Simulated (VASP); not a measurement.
Set up this calculation in VASP 6.6.1, as the native input.

```
Task                   : single point
Functional             : PBE
Potentials or basis    : VASP PAW PBE potentials, release 64 (Ge_d, Se)
Cutoff                 : 520 eV
k mesh                 : 6 × 6 × 6
Occupations            : fermi-dirac, width 0.02 eV
Spin                   : no spin polarisation
Dipole correction      : no
Further INCAR settings : ALGO = Normal; EDIFF = 1e-06; NBANDS = 20
```

The structure of GeSe2 lies in POSCAR:

```
GeSe2
1.0
    0.0000000000      3.2755225706      3.2755225706
    3.2755225706      0.0000000000      3.2755225706
    3.2755225706      3.2755225706      0.0000000000
Ge Se
1 2
Direct
    0.0000000000      0.0000000000      0.0000000000
    0.2500000000      0.2500000000      0.2500000000
    0.7500000000      0.7500000000      0.7500000000
```

The cell was built by a generator and needn't be a form met in nature.

These files were run (other wordings do the same):

INCAR

```
  ALGO = Normal
  EDIFF = 1E-6
  ENCUT = 520
  GGA = PE
  ISIF = 2
  ISMEAR = -1
  LASPH = T
  LCHARG = T
  LELF = T
  LREAL = F
  LVHAR = T
  LWAVE = F
  NBANDS = 20
  NELM = 100
  PREC = Accurate
  SIGMA = 0.02
```

KPOINTS

```
k-points
0
Gamma
  6 6 6
```

Potentials or basis: VASP PAW PBE potentials, release 64 (Ge_d, Se).

Launch:

```bash
$ cat potpaw_PBE.64/Ge_d/POTCAR potpaw_PBE.64/Se/POTCAR > POTCAR
$ mpirun -np 1 vasp_std > vasp.out
```

Results of the run:

```yaml
Pressure: 1.0 GPa
Band_gap_on_the_k_mesh: none (metal or under the smearing width)
```

Wall time 15 s on 1 thread of Intel(R) Xeon(R) Platinum 8488C (Sapphire Rapids), on a shared host, peak memory 0.2 GiB.
